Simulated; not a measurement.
Method: PBE, no spin polarisation; PAW, plane waves to 420 eV, 6×6×6 Γ-centred mesh, fermi-dirac occupations (width 0.1 eV), atoms fixed.

Computed maps in the lattice plane spanned by b (left to right, 7.33 Å, 22 points from zero) and c (bottom to top, 7.33 Å, 22 points from zero), 60° apart, at height 0.235 along a. The fields are smooth PAW ones with compensation charges, not the true ones near nuclei.

Valence density. Digits on a logarithmic scale: 0 up to 0.03 e/Å³, each further digit a factor of 1.6, 9 from 1.3 e/Å³ up:
```
4567765443334455443334
4678987543345667654433
4679999754345689976543
4579999975335689998643
3468999976434689999754
3346899986433579999964
3234689976422357999975
3113467765421135788865
3111245665421113566664
3211234555432112345554
3322234565533222333443
3444444567654444443333
4566655567755556665433
4678876556665667877544
4679998755555679999754
4579999865444579999975
4568999975433468999986
5457999986422246899997
5445789986421134689987
5434567776421113467776
5444455665432112345665
4555544444333333334444
```

ELF. Ten even steps from '0' (0.02) to '9' (0.81):
```
2578874211124677632111
4799999731137899986311
4898569983138999999731
2899314997227997589962
1499612798314997228983
1169975799511799425996
2027999998610279977997
2002689998610037999997
2000246776410002799986
1000012222210000147874
1111111122111111112332
2456542122212466532111
4789886222222688987311
4899999622222799999831
3899789962112799779972
1598426996212699524994
2279502898411489711697
4148854798510269963598
5115898999610027999898
4101479998510002699997
2111125887410000148875
1245421344211222112442
```

Q: The cell is Al2ZnSe4. Which atoms lie within 0.2 Å of this plane, and where (fractions of b and c)?

A: Se at (0.23, 0.23), Se at (0.77, 0.77), Se at (0.23, 0.80), Se at (0.80, 0.23). The whole cell:
```
CELL_PARAMETERS angstrom
0.00000 5.18271 5.18271
5.18271 0.00000 5.18271
5.18271 5.18271 0.00000
ATOMIC_POSITIONS crystal
Al 0.00000 0.00000 0.00000
Al 0.50000 0.00000 0.00000
Al 0.00000 0.00000 0.50000
Al 0.00000 0.50000 0.00000
Zn 0.37500 0.37500 0.37500
Zn 0.62500 0.62500 0.62500
Se 0.23500 0.23500 0.23500
Se 0.20500 0.76500 0.76500
Se 0.23500 0.23500 0.79500
Se 0.76500 0.20500 0.76500
Se 0.79500 0.23500 0.23500
Se 0.76500 0.76500 0.76500
Se 0.23500 0.79500 0.23500
Se 0.76500 0.76500 0.20500
```

Origin: a known structure type with other elements, at an estimated volume, so it need not be a known compound. Caveats: atoms or cell far from equilibrium.

A run of the calculation behind this (14 atoms in its input) took 4.2 min (wall time) on one thread of Intel Xeon Platinum 8175M (Skylake/Cascade Lake). The command was `dft run input.yaml --threads 1 --pin off --max-ram 2560MiB --backend cpu --events-out ev --progress --plain --runs-dir out`. The host was shared with other jobs. The program was a development build.
